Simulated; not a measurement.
# HfN/GaN/W: conductance against the thickness of the layer

Aim: the conductance of HfN/GaN/W junctions as the barrier thickens. The lower electrode is HfN rock salt(001), the upper one W bcc(001); the barrier is GaN zinc blende(001) (Ga and Ga faces). In the first transport cell, after relaxation, the nearest pair of electrode and barrier is Hf–Ga at 3.03 Å, at a slant, at the lower face and W–Ga at 2.83 Å, at a slant, at the upper one. All share a net of side 3.203 Å, which strains the lower electrode by +0.0 %, the upper one by +1.0 % and the barrier by -0.4 %, against typed lattice constants near PBE's. The first steps treat the bulk electrodes alone.

Main program and level: unnamed code; PBE DFT, plane waves, PAW files, in the first sound run; inputs show where later runs differ.

### 1. The starting structure

The structure is cubic, space group Fm-3m (No. 225). Conventional cell: a = 4.530 Å, b = 4.530 Å, c = 4.530 Å, α = 90.00°, β = 90.00°, γ = 90.00°. Nearest to N lie 6 Hf at 2.26 to 2.27 Å. Hf has 6 N at 2.26 to 2.27 Å nearest. Farther neighbours and most contacts between anions are not listed.

### 2. Layer spacing of the electrode, 4 atoms, electrode HfN rock salt(001)

The electrode is held to the junction's net and relaxed along the normal; its spacing is used for the ideal lead layers.

input.yaml

```yaml
crystal:
  lattice:
    - [3.203, 0.0, 0.0]
    - [0.0, 3.203, 0.0]
    - [0.0, 0.0, 4.5301917718]
  atoms:
    - { symbol: "N", position: [0.0, 0.0, 0.0] }
    - { symbol: Hf, position: [0.5, 0.5, 0.0] }
    - { symbol: "N", position: [0.5, 0.5, 0.5] }
    - { symbol: Hf, position: [0.0, 0.0, 0.5] }
kpoints:
  mp_grid: { grid: [10, 10, 7] }
scf:
  occupations: { method: fermi_dirac, width: 0.1 }
  max_iter: 150
hamiltonian:
  xc: pbe
relax:
  f_tol: 0.01
  max_steps: 40
  cell: { fix: [a, b, angles] }
```

The run is started by

```bash
> dft run input.yaml --threads 8 --pin off --max-ram 24576MiB --backend cpu --events-out ev --progress --plain --runs-dir out
```

Numbers of over 12 decimals in the logs are rounded to 6 here.

Output:

```text
Engine: dft, x86_64-unknown-linux-gnu
Pseudopotentials: kind: paw
Pseudopotential: N, paw, valence charge 5, recommended cutoff 420 eV (normal), N.paw
Pseudopotential: Hf, paw, valence charge 26, recommended cutoff 420 eV (normal), Hf.paw
Functional definition: PBE
  parameter kappa = 0.804
  parameter beta = 0.066725
  exchange = pbe_x(kappa = kappa, mu = beta*pi^2/3)
  correlation = pbe_c(beta = beta)
Crystal: 4 atoms, lattice volume = 46.476 Å³
Basis set: ecut = 420 eV, 919 PW (Γ), exchange–correlation on 48×48×64 points (8 copies of the dense FFT grid, shifted against one another)
Bands: 38, of which v1, the nominal top of the filled ones, is band 31 counted from 1 (30 counted from 0)
Symmetry: 32 space group operations
Space group: I4/mmm (ITA 139), of the structure as read, at distance tolerance 3.6e-5 Å
k-points: 84 of 700
Non-local potential: N, projectors of the file, l = 0: 2, l = 1: 2, l = 2: 1
Non-local potential: Hf, projectors of the file, l = 0: 3, l = 1: 2, l = 2: 2, l = 3: 3
PAW form: soft (Blöchl's): semilocal exchange-correlation on the pseudo side does not see the compensation charge
PAW one-centre angular grid: N, 110 points (default); XC on 64 Gauss nodes
PAW one-centre angular grid: Hf, 590 points (default); XC on 64 Gauss nodes
Initial density: superposition of atomic densities (neutral atoms: chi_scale 0, normalization atom), corrected by the library's trained network
Initial wavefunctions: pseudopotential atomic-orbital guess
Functional: x = pbe(κ = 0.804, μ = 0.219515), c = pbe(β = 0.066725)
SCF iter   1: F=—  HF=-32217.394817 eV  |F-HF|=—  |Δ(HF+E_count)|=         —  Δρ=5.41e-3  dr2=1.66e-2  ethr=1.77e-3  ⟨swp⟩=4.7  Hψ=9952  notcnv=0  defer=4
preconditioner: auto → Kerker (q_TF=auto, 2.863 Å⁻¹)  [metal: Δε(μ)=0.028 eV  Ē_g=18.276 eV  σ=0.100 eV  W_gap=0.07  n_scr=20 (ndim 8)  ℏωp=41.5 eV  f_vac=0.000  D(μ)=1.32/eV (n_scr^D=6)]
SCF iter   2: F=—  HF=-32217.390888 eV  |F-HF|=—  |Δ(HF+E_count)|=   3.93e-3  Δρ=1.33e-3  dr2=8.11e-4  ethr=2.67e-5  ⟨swp⟩=2.0  Hψ=5162  notcnv=0  defer=11
SCF iter   3: F=—  HF=-32217.390632 eV  |F-HF|=—  |Δ(HF+E_count)|=   2.57e-4  Δρ=7.30e-4  dr2=1.58e-4  ethr=1.31e-6  ⟨swp⟩=2.8  Hψ=5410  notcnv=0  defer=11
SCF iter   4: F=—  HF=-32217.390616 eV  |F-HF|=—  |Δ(HF+E_count)|=   1.63e-5  Δρ=2.92e-4  dr2=1.84e-5  ethr=2.55e-7  ⟨swp⟩=2.0  Hψ=5762  notcnv=0  defer=11
SCF iter   5: F=—  HF=-32217.390502 eV  |F-HF|=—  |Δ(HF+E_count)|=   1.14e-4  Δρ=6.65e-5  dr2=8.50e-7  ethr=2.97e-8  ⟨swp⟩=2.8  Hψ=6017  notcnv=0  defer=11
SCF iter   6: F=—  HF=-32217.390501 eV  |F-HF|=—  |Δ(HF+E_count)|=   3.48e-7  Δρ=1.34e-5  dr2=5.64e-8  ethr=1.61e-10  ⟨swp⟩=5.5  Hψ=13772  notcnv=0
SCF iter   7: F=-32217.390501 eV  HF=-32217.390501 eV  |F-HF|=5.04e-9  |Δ(HF+E_count)|=   1.21e-8  Δρ=3.29e-6  dr2=3.80e-9  ethr=9.09e-11  ⟨swp⟩=4.4  Hψ=11610  notcnv=0
SCF 1 converged in 7 iterations: F = -32217.390501 eV  dr2 = 3.80e-9
  greatest PAW one-centre occupation: 0.998 electrons in one spin orbital (limit 2), on the Hf atom at site 3 (counted from 0), in its partial waves of l = 0
relax step   1: F+E_penalty+E_count = -32217.39050119 eV  Δ(F+E_penalty+E_count) = +0.000e0 eV  max|allowed force component| = 1.276e-28 eV/Å  Δτ_max = 0.0000 Å  P = +3.262 GPa  Ω = 46.476 Å³  fix = [a, b, alpha, beta, gamma]  reactions: a +3.329, b +3.329 GPa  (7 SCF iters, dr2 threshold 1.00e-7 eV, accepted)
Crystal: 4 atoms, lattice volume = 46.757 Å³
Initial density: handed on by an earlier stage of this run
Initial wavefunctions: those handed on with the density
iter 1 solved again at ethr=1.26e-6 eV; its pass at ethr=3.10e-3 eV (dr2=7.82e-4 eV) is discarded
SCF iter   1: F=—  HF=-32217.392330 eV  |F-HF|=—  |Δ(HF+E_count)|=         —  Δρ=1.52e-3  dr2=8.32e-4  ethr=1.26e-6  ⟨swp⟩=2.1  Hψ=14388  notcnv=0
preconditioner: auto → Kerker (q_TF=auto, 2.860 Å⁻¹)  [metal: Δε(μ)=0.007 eV  Ē_g=18.277 eV  σ=0.100 eV  W_gap=0.02  n_scr=20 (ndim 8)  ℏωp=41.4 eV  f_vac=0.000  D(μ)=1.33/eV (n_scr^D=6)]
SCF iter   2: F=—  HF=-32217.392120 eV  |F-HF|=—  |Δ(HF+E_count)|=   2.10e-4  Δρ=7.80e-4  dr2=2.25e-4  ethr=1.26e-6  ⟨swp⟩=2.0  Hψ=4381  notcnv=0
SCF iter   3: F=—  HF=-32217.391955 eV  |F-HF|=—  |Δ(HF+E_count)|=   1.65e-4  Δρ=2.50e-4  dr2=3.09e-5  ethr=3.62e-7  ⟨swp⟩=2.5  Hψ=5492  notcnv=0
SCF iter   4: F=—  HF=-32217.391944 eV  |F-HF|=—  |Δ(HF+E_count)|=   1.07e-5  Δρ=1.09e-4  dr2=3.83e-6  ethr=4.99e-8  ⟨swp⟩=2.0  Hψ=5810  notcnv=0
SCF iter   5: F=—  HF=-32217.391940 eV  |F-HF|=—  |Δ(HF+E_count)|=   3.82e-6  Δρ=5.92e-5  dr2=6.21e-7  ethr=6.18e-9  ⟨swp⟩=2.0  Hψ=5807  notcnv=0
SCF iter   6: F=-32217.391941 eV  HF=-32217.391941 eV  |F-HF|=7.20e-9  |Δ(HF+E_count)|=   9.78e-8  Δρ=8.49e-6  dr2=2.03e-8  ethr=6.45e-10  ⟨swp⟩=4.5  Hψ=11700  notcnv=0
SCF 2 converged in 6 iterations: F = -32217.391941 eV  dr2 = 2.03e-8
relax step   2: F+E_penalty+E_count = -32217.39194057 eV  Δ(F+E_penalty+E_count) = -1.439e-3 eV  max|allowed force component| = 1.649e-28 eV/Å  Δτ_max = 0.0000 Å  P = +1.615 GPa  Ω = 46.757 Å³  energy of the carried Pulay correction = -8.562e-4 eV  fix = [a, b, alpha, beta, gamma]  reactions: a +2.654, b +2.654 GPa  (6 SCF iters, dr2 threshold 4.00e-7 eV, accepted)
Crystal: 4 atoms, lattice volume = 46.721 Å³
iter 1 solved again at ethr=1.94e-8 eV; its pass at ethr=3.10e-3 eV (dr2=1.20e-5 eV) is discarded
SCF iter   1: F=—  HF=-32217.392196 eV  |F-HF|=—  |Δ(HF+E_count)|=         —  Δρ=1.94e-4  dr2=1.31e-5  ethr=1.94e-8  ⟨swp⟩=2.2  Hψ=13886  notcnv=0
preconditioner: auto → Kerker (q_TF=auto, 2.860 Å⁻¹)  [metal: Δε(μ)=0.005 eV  Ē_g=18.276 eV  σ=0.100 eV  W_gap=0.01  n_scr=20 (ndim 8)  ℏωp=41.4 eV  f_vac=0.000  D(μ)=1.33/eV (n_scr^D=6)]
SCF iter   2: F=—  HF=-32217.392106 eV  |F-HF|=—  |Δ(HF+E_count)|=   9.01e-5  Δρ=9.84e-5  dr2=3.49e-6  ethr=1.94e-8  ⟨swp⟩=2.0  Hψ=4941  notcnv=0
SCF iter   3: F=—  HF=-32217.392105 eV  |F-HF|=—  |Δ(HF+E_count)|=   1.18e-6  Δρ=3.30e-5  dr2=5.22e-7  ethr=5.63e-9  ⟨swp⟩=2.9  Hψ=5884  notcnv=0
SCF iter   4: F=-32217.392105 eV  HF=-32217.392105 eV  |F-HF|=1.47e-7  |Δ(HF+E_count)|=   1.95e-7  Δρ=1.33e-5  dr2=5.60e-8  ethr=6.45e-10  ⟨swp⟩=4.8  Hψ=12279  notcnv=0
SCF 3 converged in 4 iterations: F = -32217.392105 eV  dr2 = 5.60e-8
relax step   3: F+E_penalty+E_count = -32217.39210460 eV  Δ(F+E_penalty+E_count) = -1.640e-4 eV  max|allowed force component| = 1.345e-28 eV/Å  Δτ_max = 0.0000 Å  P = +1.822 GPa  Ω = 46.721 Å³  energy of the carried Pulay correction = -7.463e-4 eV  fix = [a, b, alpha, beta, gamma]  reactions: a +2.741, b +2.741 GPa  (4 SCF iters, dr2 threshold 4.00e-7 eV, accepted)
Initial wavefunctions: pseudopotential atomic-orbital guess (no wavefunctions were taken with the density)
iter 1 solved again at ethr=6.11e-9 eV; its pass at ethr=3.10e-3 eV (dr2=3.79e-6 eV) is discarded
SCF iter   1: F=—  HF=-32217.392987 eV  |F-HF|=—  |Δ(HF+E_count)|=         —  Δρ=4.12e-5  dr2=1.60e-7  ethr=6.11e-9  ⟨swp⟩=4.1  Hψ=21031  notcnv=0
preconditioner: auto → Kerker (q_TF=auto, 2.860 Å⁻¹)  [metal: Δε(μ)=0.005 eV  Ē_g=18.277 eV  σ=0.100 eV  W_gap=0.01  n_scr=20 (ndim 8)  ℏωp=41.4 eV  f_vac=0.000  D(μ)=1.33/eV (n_scr^D=6)]
SCF iter   2: F=—  HF=-32217.392899 eV  |F-HF|=—  |Δ(HF+E_count)|=   8.80e-5  Δρ=2.05e-5  dr2=4.63e-8  ethr=2.59e-10  ⟨swp⟩=2.2  Hψ=5903  notcnv=0
SCF iter   3: F=—  HF=-32217.392899 eV  |F-HF|=—  |Δ(HF+E_count)|=   5.03e-8  Δρ=8.20e-6  dr2=9.79e-9  ethr=7.46e-11  ⟨swp⟩=2.1  Hψ=3774  notcnv=0
SCF iter   4: F=—  HF=-32217.392899 eV  |F-HF|=—  |Δ(HF+E_count)|=   7.80e-9  Δρ=1.47e-6  dr2=8.43e-10  ethr=1.58e-11  ⟨swp⟩=2.0  Hψ=5824  notcnv=0
SCF iter   5: F=—  HF=-32217.392899 eV  |F-HF|=—  |Δ(HF+E_count)|=  8.37e-11  Δρ=5.52e-7  dr2=1.35e-10  ethr=1.36e-12  ⟨swp⟩=2.3  Hψ=5690  notcnv=0
SCF iter   6: F=-32217.392899 eV  HF=-32217.392899 eV  |F-HF|=1.09e-11  |Δ(HF+E_count)|=  1.27e-10  Δρ=2.10e-7  dr2=1.89e-11  ethr=1.00e-12  ⟨swp⟩=5.4  Hψ=13677  notcnv=0
SCF 4 converged in 6 iterations: F = -32217.392899 eV  dr2 = 1.89e-11
relax step   4: F+E_penalty+E_count = -32217.39289947 eV  Δ(F+E_penalty+E_count) = -7.949e-4 eV  max|allowed force component| = 8.993e-29 eV/Å  Δτ_max = 0.0000 Å  P = +1.841 GPa  Ω = 46.721 Å³  fix = [a, b, alpha, beta, gamma]  reactions: a +2.754, b +2.754 GPa  stress off target by 1.34e-2 GPa on what of the cell is left free  SCF on the basis re-selected at this cell (its energy is not comparable with the rows above)  (6 SCF iters)
basis re-selected at this cell: Δ(F+E_penalty+E_count) = -7.949e-4 eV, ΔP = +0.019 GPa vs the last step (what re-selecting the basis moved, of the pressure what is left beyond the Pulay correction that the steps carried, after the strain that the cell walked since its last selection, with what the two solves' SCF thresholds leave and, on support functions, any second-order correction that the steps lacked; it is no m [...]
SCF converged after 6 iterations
Free energy (F): -32217.392899 eV
Harris-Foulkes:  -32217.392899 eV  (|F-HF|=1.09e-11)
Internal energy: -32217.350097 eV  (E = F + TS)
E sigma→0 (E₀):  -32217.371498 eV
Entropy (-TS):   -0.042802 eV (-10.701 meV/atom)
Fermi energy:    23.631477 eV
--- Per-component energies (eV) ---
  E_band       = 343.808175
  E_kinetic    = 1112.592966
  E_local      = -9513.751053  (includes V_loc(G=0)·N_el)
  E_nonlocal   = -2397.094885
  E_hartree    = 4510.905970
  E_xc         = -723.047551
  E_vxc        = -689.381056  (∫ρ·V_xc dr)
  E_paw        = -14109.131306  (= ΣΔE_a)
  E_vpaw       = 2809.630214  (= ΣTr[D̂ρ^β])
  E_aug_tail   = 0.000193  (compensation charges beyond the density's cutoff)
  E_ewald      = -11097.824431
  E_smearing   = -0.042802  (= −TS)
  E_closure    = -0.000000  (closes the sum)
  Σ components = -32217.392899   (vs F -32217.392899, Δ=0.00e0)
--- Forces (eV/Å), atoms counted from 1 ---
  atom   1  N     -0.00000000    -0.00000000     0.00000000
  atom   2  Hf    -0.00000000    -0.00000000     0.00000000
  atom   3  N     -0.00000000    -0.00000000     0.00000000
  atom   4  Hf    -0.00000000    -0.00000000     0.00000000
  max |Σ_I F_I| component: 2.21e-28 eV/Å
--- Stress (GPa, compression-positive) ---
        2.754304       0.000000       0.000000
       -0.000000       2.754304       0.000000
        0.000000       0.000000       0.013394
  P = ⅓ Tr σ = 1.8407 GPa (18.407 kbar)
--- Relaxed structure (3 steps of the walk, 3 accepted, 1 SCFs on fresh bases) ---
  F+E_penalty+E_count = -32217.39289947 eV   max|allowed force component| = 8.993e-29 eV/Å   (the final SCF, on the basis selected at the relaxed cell)
  cell:  # Å, volume = 46.7210 Å³
    - [3.203, 0, 0.0]
    - [0, 3.203, 0.0]
    - [0.0, 0.0, 4.554052]
  atoms:
    - { symbol: N, position: [0, 0, 0.0] }
    - { symbol: Hf, position: [0.500000, 0.500000, 0.0] }
    - { symbol: N, position: [0.500000, 0.500000, 0.5] }
    - { symbol: Hf, position: [0, 0, 0.5] }
```

It took 2.2 s on 8 threads of Intel Xeon 6975P-C (Granite Rapids), shared host; peak memory 0.56 GiB.

Step by step:

```csv
step,energy less that of the first step (eV),largest force component (eV/Å),pressure (GPa),volume (Å³)
1,0.0000,0.0000,3.26,46.48
2,-0.0014,0.0000,1.62,46.76
3,-0.0016,0.0000,1.82,46.72
4*,-0.0024,0.0000,1.84,46.72
```

Relaxation steps marked * repeat the geometry before them on a plane-wave basis chosen anew for their cell, so energy and pressure can jump there.

Forces are held to the 32 operations that the run works with; a distortion that breaks them can't arise in this run.

```
     cell as run  before  after  change
           a (Å)   3.203  3.203  +0.0 %
           b (Å)   3.203  3.203  +0.0 %
           c (Å)   4.530  4.554  +0.5 %
volume (Å³/atom)   11.62  11.68  +0.5 %
```

Final coordinates:

```xyz
4
Lattice="3.2030 0.0000 0.0000 0.0000 3.2030 0.0000 0.0000 0.0000 4.5541" Properties=species:S:1:pos:R:3 pbc="T T T"
N     0.0000    0.0000    0.0000
Hf    1.6015    1.6015    0.0000
N     1.6015    1.6015    2.2770
Hf    0.0000    0.0000    2.2770
```

Numbers from this step:

| Property | Result |
| --- | --- |
| free energy | -32217.3929 eV |
| Fermi energy | 23.63 eV |
| pressure | 1.841 GPa |

### 3. The strained electrode, 2 atoms, electrode W bcc(001)

System of this step: W. Symmetry: I4/mmm, No. 139, tetragonal system. Conventional cell: a = 3.203 Å, b = 3.203 Å, c = 3.147 Å, α = 90.00°, β = 90.00°, γ = 90.00°. Nearest to W lie 8 W at 2.76 Å.

The electrode is held to the junction's net and relaxed along the normal; its spacing is used for the ideal lead layers.

input.yaml, the sections that differ from step 2:

```yaml
crystal:
  lattice:
    - [3.203, 0.0, 0.0]
    - [0.0, 3.203, 0.0]
    - [0.0, 0.0, 3.1469]
  atoms:
    - { symbol: W, position: [0.0, 0.0, 0.0] }
    - { symbol: W, position: [0.5, 0.5, 0.5] }
kpoints:
  mp_grid: { grid: [10, 10, 10] }
# scf, hamiltonian, relax: as in step 2
```

Output:

```text
[...]
Crystal: 2 atoms, lattice volume = 32.285 Å³
Basis set: ecut = 420 eV, 619 PW (Γ), exchange–correlation on 48×48×48 points (8 copies of the dense FFT grid, shifted against one another)
Bands: 18, of which v1, the nominal top of the filled ones, is band 14 counted from 1 (13 counted from 0)
Symmetry: 32 space group operations
[...]
k-points: 126 of 1000
[...]
SCF iter   1: F=—  HF=-20769.656335 eV  |F-HF|=—  |Δ(HF+E_count)|=         —  Δρ=1.79e-3  dr2=3.79e-4  ethr=1.77e-3  ⟨swp⟩=5.0  Hψ=9337  notcnv=0
[...]
SCF iter   6: F=-20769.657233 eV  HF=-20769.657233 eV  |F-HF|=1.22e-9  |Δ(HF+E_count)|=  4.84e-10  Δρ=3.47e-6  dr2=1.62e-9  ethr=1.87e-11  ⟨swp⟩=1.9  Hψ=7040  notcnv=0
SCF 1 converged in 6 iterations: F = -20769.657233 eV  dr2 = 1.62e-9
[...]
relax step   1: F+E_penalty+E_count = -20769.65723311 eV  Δ(F+E_penalty+E_count) = +0.000e0 eV  max|allowed force component| = 6.074e-29 eV/Å  Δτ_max = 0.0000 Å  P = -0.038 GPa  Ω = 32.285 Å³  fix = [a, b, alpha, beta, gamma]  reactions: a -2.046, b -2.046 GPa  (6 SCF iters, dr2 threshold 1.00e-7 eV, accepted)
Crystal: 2 atoms, lattice volume = 33.304 Å³
Basis set: ecut = 420 eV, 643 PW (Γ), exchange–correlation on 48×48×48 points (8 copies of the dense FFT grid, shifted against one another)
[...]
SCF iter   6: F=-20769.630541 eV  HF=-20769.630541 eV  |F-HF|=0.00e0  |Δ(HF+E_count)|=  7.02e-10  Δρ=4.88e-7  dr2=2.06e-11  ethr=5.14e-12  ⟨swp⟩=1.1  Hψ=5303  notcnv=0
SCF 2 converged in 6 iterations: F = -20769.630541 eV  dr2 = 2.06e-11
relax step   2: F+E_penalty+E_count = -20769.63054059 eV  Δ(F+E_penalty+E_count) = +2.669e-2 eV  max|allowed force component| = 3.550e-29 eV/Å  Δτ_max = 0.0000 Å  P = -8.902 GPa  Ω = 33.304 Å³  energy of the carried Pulay correction = -4.605e-4 eV  fix = [a, b, alpha, beta, gamma]  (6 SCF iters, dr2 threshold 2.00e-7 eV, rejected (line search))
Crystal: 2 atoms, lattice volume = 32.544 Å³
[...]
SCF iter   6: F=-20769.660046 eV  HF=-20769.660046 eV  |F-HF|=1.09e-11  |Δ(HF+E_count)|=  4.44e-10  Δρ=3.40e-7  dr2=1.18e-11  ethr=1.00e-12  ⟨swp⟩=4.9  Hψ=11012  notcnv=0
SCF 3 converged in 6 iterations: F = -20769.660046 eV  dr2 = 1.18e-11
relax step   3: F+E_penalty+E_count = -20769.66004642 eV  Δ(F+E_penalty+E_count) = -2.813e-3 eV  max|allowed force component| = 6.666e-29 eV/Å  Δτ_max = 0.0000 Å  P = -2.470 GPa  Ω = 32.544 Å³  energy of the carried Pulay correction = -1.186e-4 eV  fix = [a, b, alpha, beta, gamma]  reactions: a -3.544, b -3.544 GPa  (6 SCF iters, accepted)
[...]
relax step   4: F+E_penalty+E_count = -20769.66007516 eV  Δ(F+E_penalty+E_count) = -2.874e-5 eV  max|allowed force component| = 5.916e-30 eV/Å  Δτ_max = 0.0000 Å  P = -2.292 GPa  Ω = 32.525 Å³  energy of the carried Pulay correction = -1.097e-4 eV  fix = [a, b, alpha, beta, gamma]  reactions: a -3.435, b -3.435 GPa  (6 SCF iters, dr2 threshold 2.00e-7 eV, accepted)
[...]
SCF iter   8: F=-20769.660192 eV  HF=-20769.660192 eV  |F-HF|=3.64e-12  |Δ(HF+E_count)|=  3.64e-12  Δρ=7.97e-11  dr2=4.52e-19  ethr=1.00e-12  ⟨swp⟩=2.0  Hψ=5547  notcnv=0
SCF 5 converged in 8 iterations: F = -20769.660192 eV  dr2 = 4.52e-19
relax step   5: F+E_penalty+E_count = -20769.66019224 eV  Δ(F+E_penalty+E_count) = -1.171e-4 eV  max|allowed force component| = 3.510e-29 eV/Å  Δτ_max = 0.0000 Å  P = -2.293 GPa  Ω = 32.525 Å³  fix = [a, b, alpha, beta, gamma]  reactions: a -3.436, b -3.436 GPa  stress off target by 6.62e-3 GPa on what of the cell is left free  SCF on the basis re-selected at this cell (its energy is not comparable with the rows above)  (8 SCF iters)
[...]
SCF converged after 8 iterations
Free energy (F): -20769.660192 eV
[...]
Internal energy: -20769.632128 eV  (E = F + TS)
E sigma→0 (E₀):  -20769.646160 eV
Entropy (-TS):   -0.028064 eV (-14.032 meV/atom)
Fermi energy:    21.960643 eV
[...]
--- Stress (GPa, compression-positive) ---
       -3.435757      -0.000000       0.000000
        0.000000      -3.435757       0.000000
        0.000000       0.000000      -0.006621
  P = ⅓ Tr σ = -2.2927 GPa (-22.927 kbar)
--- Relaxed structure (4 steps of the walk, 3 accepted, 1 SCFs on fresh bases) ---
[...]
cell:  # Å, volume = 32.5248 Å³
    - [3.203, 0, 0.0]
    - [0, 3.203, 0.0]
    - [0.0, 0.0, 3.170300]
  atoms:
    - { symbol: W, position: [0.0, 0.0, 0.0] }
    - { symbol: W, position: [0.500000, 0.500000, 0.5] }
```

Wall time 1.6 s (8 threads); peak memory 0.46 GiB.

Relaxation path:

```csv
step,energy less that of the first step (eV),largest force component (eV/Å),pressure (GPa),volume (Å³)
1,0.0000,0.0000,-0.04,32.28
2,0.0267,0.0000,-8.90,33.30
3,-0.0028,0.0000,-2.47,32.54
4,-0.0028,0.0000,-2.29,32.52
5*,-0.0030,0.0000,-2.29,32.52
```

Relaxation steps marked * repeat the geometry before them on a plane-wave basis chosen anew for their cell, so energy and pressure can jump there. Relaxation step 2 was tried and not accepted.

The run keeps the 32 symmetry operations that it works with, so distortions that break them were not tested.

```csv
"conventional cell, symmetrised",before,after,change
a (Å),3.203,3.203,+0.0 %
b (Å),3.203,3.203,+0.0 %
c (Å),3.147,3.170,+0.7 %
volume (Å³/atom),16.14,16.26,+0.7 %
```

The relaxed structure:

```
W
1.0
     3.20300    0.00000    0.00000
     0.00000    3.20300    0.00000
     0.00000    0.00000    3.17030
W
2
Direct
  0.00000 0.00000 0.00000
  0.50000 0.50000 0.50000
```

Numbers from this step:

```yaml
free_energy: -20769.6602 eV
fermi_energy: 21.96 eV
pressure: -2.293 GPa
```

The cell grew by 0.7 % in volume.

(Part 1 of 7 ends here.)

[Logs are printed without paths, hosts, clocks, repeated set-up lines and the standing remarks that a program may print on its own settings, such as how far it seeks lower states.]

[Hosts, paths, dates, database ids (printed as entryN), source tags and the programs' standing remarks are cut or masked in the printed files.]
